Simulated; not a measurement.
An input:

```yaml
crystal:
  lattice:
    - [-1.4321439648, 1.4321439648, 1.4321439648]
    - [1.4321439648, -1.4321439648, 1.4321439648]
    - [1.4321439648, 1.4321439648, -1.4321439648]
  atoms:
    - { symbol: Mn, position: [0.0, 0.0, 0.0] }
hamiltonian:
  xc: pbesol
  pseudopotentials:
    kind: paw
    paw:
      Mn: "pseudopotentials/Mn.paw"
basis:
  ecutwfc: 420
  fft_grid_basis: typed
kpoints:
  mp_grid: { grid: [15, 15, 15], shift: [0, 0, 0] }
magnetization:
  spin_polarized: false
scf:
  occupations: { method: fermi_dirac, width: 0.1 }
relax:
  max_steps: 60
  f_tol: 0.01
  cell: {}
```

Terminal output

```
Warning: the record states the generating functional pbe (its physics header spells it `PBE`), which answers neither for hamiltonian.xc's functional nor for the pbesol family's — results may be inconsistent (PPs are generated against a specific XC)
Engine: dft, x86_64-unknown-linux-gnu
Pseudopotentials: kind: paw
Pseudopotential: Mn, paw, valence charge 15, recommended cutoff 420 eV (normal) 
Functional definition: PBEsol
  exchange = pbesol_x
  correlation = pbesol_c
Crystal: 1 atoms, lattice volume = 11.750 Å³
Basis set: ecut = 420 eV, 225 PW (Γ), exchange–correlation on 36×36×36 points (8 copies of the dense FFT grid, shifted against one another)
Bands: 12, of which v1, the nominal top of the filled ones, is band 8 counted from 1 (7 counted from 0)
Symmetry: 48 space group operations
Space group: Im-3m (ITA 229), of the structure as read, at distance tolerance 2.3e-5 Å
k-points: 120 of 3375
Non-local potential: Mn, projectors of the file, l = 0: 3, l = 1: 2, l = 2: 3, l = 3: 1
PAW form: soft (Blöchl's): semilocal exchange-correlation on the pseudo side does not see the compensation charge
PAW frozen core: Mn, regenerated for the run's functional, and the local potential with it (the file was generated under x = pbe(κ = 0.804, μ = 0.2195149727645171), c = pbe(β = 0.06672455060314922))
PAW one-centre angular grid: Mn, 590 points (default); XC on 64 Gauss nodes
Initial density: superposition of atomic densities (neutral atoms: chi_scale 0, normalization atom), corrected by the library's trained network
Initial wavefunctions: pseudopotential atomic-orbital guess
Functional: x = pbesol(κ = 0.804, μ = 0.12345679012345678), c = pbesol(β = 0.046)
SCF iter   1: F=—  HF=-3868.554124 eV  |F-HF|=—  |Δ(HF+E_count)|=         —  Δρ=1.52e-2  dr2=1.64e-2  ethr=1.77e-3  ⟨swp⟩=4.0  Hψ=6848  notcnv=0
SCF iter   2: F=—  HF=-3868.550305 eV  |F-HF|=—  |Δ(HF+E_count)|=   3.82e-3  Δρ=2.29e-3  dr2=2.31e-4  ethr=1.09e-4  ⟨swp⟩=2.0  Hψ=2736  notcnv=0
SCF iter   3: F=—  HF=-3868.550337 eV  |F-HF|=—  |Δ(HF+E_count)|=   3.14e-5  Δρ=7.03e-4  dr2=1.25e-5  ethr=1.54e-6  ⟨swp⟩=2.0  Hψ=1954  notcnv=0
SCF iter   4: F=—  HF=-3868.550350 eV  |F-HF|=—  |Δ(HF+E_count)|=   1.38e-5  Δρ=1.39e-5  dr2=3.93e-9  ethr=8.32e-8  ⟨swp⟩=2.3  Hψ=2347  notcnv=0
iter 5 did not close the SCF: its close was put off for the readings that it lacked (scf_convergence_deferred on its scf_iter line)
SCF iter   5: F=-3868.550350 eV  HF=-3868.550350 eV  |F-HF|=2.17e-9  |Δ(HF+E_count)|=   2.08e-8  Δρ=4.55e-6  dr2=7.64e-10  ethr=2.62e-11  ⟨swp⟩=2.0  Hψ=2527  notcnv=0
SCF iter   6: F=-3868.550350 eV  HF=-3868.550350 eV  |F-HF|=2.23e-11  |Δ(HF+E_count)|=  3.18e-10  Δρ=3.95e-7  dr2=3.97e-12  ethr=5.09e-12  ⟨swp⟩=1.2  Hψ=4328  notcnv=0
SCF 1 converged in 6 iterations: F = -3868.550350 eV  dr2 = 3.97e-12
relax step   1: F+E_penalty+E_count = -3868.55035041 eV  Δ(F+E_penalty+E_count) = +0.000e0 eV  max|allowed force component| = 0.000e0 eV/Å  Δτ_max = 0.0000 Å  P = -28.121 GPa  Ω = 11.750 Å³  (6 SCF iters, dr2 threshold 1.00e-7 eV, accepted)
...
Basis set: ecut = 420 eV, 201 PW (Γ), exchange–correlation on 32×32×32 points (8 copies of the dense FFT grid, shifted against one another)
Initial wavefunctions: pseudopotential atomic-orbital guess (no wavefunctions were taken with the density)
iter 1 solved again at ethr=1.26e-9 eV; its pass at ethr=3.10e-3 eV (dr2=1.88e-7 eV) is discarded
SCF iter   1: F=—  HF=-3868.681576 eV  |F-HF|=—  |Δ(HF+E_count)|=         —  Δρ=1.11e-4  dr2=1.67e-7  ethr=1.26e-9  ⟨swp⟩=3.4  Hψ=11409  notcnv=0
SCF iter   2: F=—  HF=-3868.681579 eV  |F-HF|=—  |Δ(HF+E_count)|=   3.30e-6  Δρ=6.55e-5  dr2=1.47e-7  ethr=1.11e-9  ⟨swp⟩=2.0  Hψ=2249  notcnv=0
SCF iter   3: F=—  HF=-3868.681579 eV  |F-HF|=—  |Δ(HF+E_count)|=   9.21e-8  Δρ=6.53e-5  dr2=2.77e-7  ethr=9.82e-10  ⟨swp⟩=2.5  Hψ=2508  notcnv=0
SCF iter   4: F=—  HF=-3868.681579 eV  |F-HF|=—  |Δ(HF+E_count)|=   7.75e-8  Δρ=5.82e-6  dr2=6.50e-10  ethr=9.82e-10  ⟨swp⟩=2.8  Hψ=2578  notcnv=0
SCF iter   5: F=-3868.681579 eV  HF=-3868.681579 eV  |F-HF|=4.55e-13  |Δ(HF+E_count)|=  8.53e-10  Δρ=1.53e-7  dr2=7.85e-13  ethr=1.00e-12  ⟨swp⟩=4.5  Hψ=6901  notcnv=0
SCF 6 converged in 5 iterations: F = -3868.681579 eV  dr2 = 7.85e-13
relax step   6: F+E_penalty+E_count = -3868.68157925 eV  Δ(F+E_penalty+E_count) = +2.780e-4 eV  max|allowed force component| = 0.000e0 eV/Å  Δτ_max = 0.0000 Å  P = +0.006 GPa  Ω = 10.411 Å³  stress off target by 5.78e-3 GPa  SCF on the basis re-selected at this cell (its energy is not comparable with the rows above)  (5 SCF iters)
basis re-selected at this cell: Δ(F+E_penalty+E_count) = +2.780e-4 eV, ΔP = +0.007 GPa vs the last step (what re-selecting the basis moved, of the pressure what is left beyond the Pulay correction that the steps carried, after the strain that the cell walked since its last selection, with what the two solves' SCF thresholds leave and, on support functions, any second-order correction that the steps lacked; it is no measure of the basis error at this ecutwfc). The dense FFT grid was sized anew with the basis: this SCF ran on 16×16×16 points, the steps before it on 18×18×18, so part of this shift can come from that change (see relax.cell in the input reference). This SCF's stress stands 5.78e-3 GPa from its target on what of the cell is left free (relax.cell.stress_tol is 5.00e-2 GPa) and its largest allowed force component is 0.00e0 eV/Å (relax.f_tol is 1.00e-2 eV/Å): within both
SCF converged after 5 iterations
Free energy (F): -3868.681579 eV
Harris-Foulkes:  -3868.681579 eV  (|F-HF|=4.55e-13)
Internal energy: -3868.611303 eV  (E = F + TS)
E sigma→0 (E₀):  -3868.646441 eV
Entropy (-TS):   -0.070276 eV (-70.276 meV/atom)
Fermi energy:    21.302899 eV
--- Per-component energies (eV) ---
  E_band       = -147.617874
  E_kinetic    = 309.397319
  E_local      = -1527.347716  (includes V_loc(G=0)·N_el)
  E_nonlocal   = 237.623821
  E_hartree    = 636.255751
  E_xc         = -115.588629
  E_vxc        = -148.718070  (∫ρ·V_xc dr)
  E_paw        = -1266.207365  (= ΣΔE_a)
  E_vpaw       = -291.084683  (= ΣTr[D̂ρ^β])
  E_aug_tail   = -0.000010  (compensation charges beyond the density's cutoff)
  E_ewald      = -2142.914124
  E_core_change = 0.169650  (= ΣΔE_core)
  E_smearing   = -0.070276  (= −TS)
  E_closure    = 0.000000  (closes the sum)
  Σ components = -3868.681579   (vs F -3868.681579, Δ=0.00e0)
--- Forces (eV/Å), atoms counted from 1 ---
  atom   1  Mn    -0.00000000     0.00000000    -0.00000000
  max |Σ_I F_I| component: 1.19e-31 eV/Å
--- Stress (GPa, compression-positive) ---
        0.005779       0.000000      -0.000000
        0.000000       0.005779       0.000000
       -0.000000       0.000000       0.005779
  P = ⅓ Tr σ = 0.0058 GPa (0.058 kbar)
--- Relaxed structure (5 steps of the walk, 5 accepted, 1 SCFs on fresh bases) ---
  F+E_penalty+E_count = -3868.68157925 eV   max|allowed force component| = 0.000e0 eV/Å   (the final SCF, on the basis selected at the relaxed cell)
  cell:  # Å, volume = 10.4111 Å³
    - [-1.3755597989009924, 1.3755597989009924, 1.3755597989009927]
    - [1.3755597989009924, -1.3755597989009924, 1.3755597989009927]
    - [1.3755597989009924, 1.3755597989009924, -1.3755597989009927]
  atoms:
    - { symbol: Mn, position: [0.0, 0.0, 0.0] }
```

Time and hardware: the PBEsol relaxation behind this took 4 s on 2 threads of Intel Xeon Platinum 8259CL (Skylake/Cascade Lake). The host was shared, so the time is rough. The program was a development build.
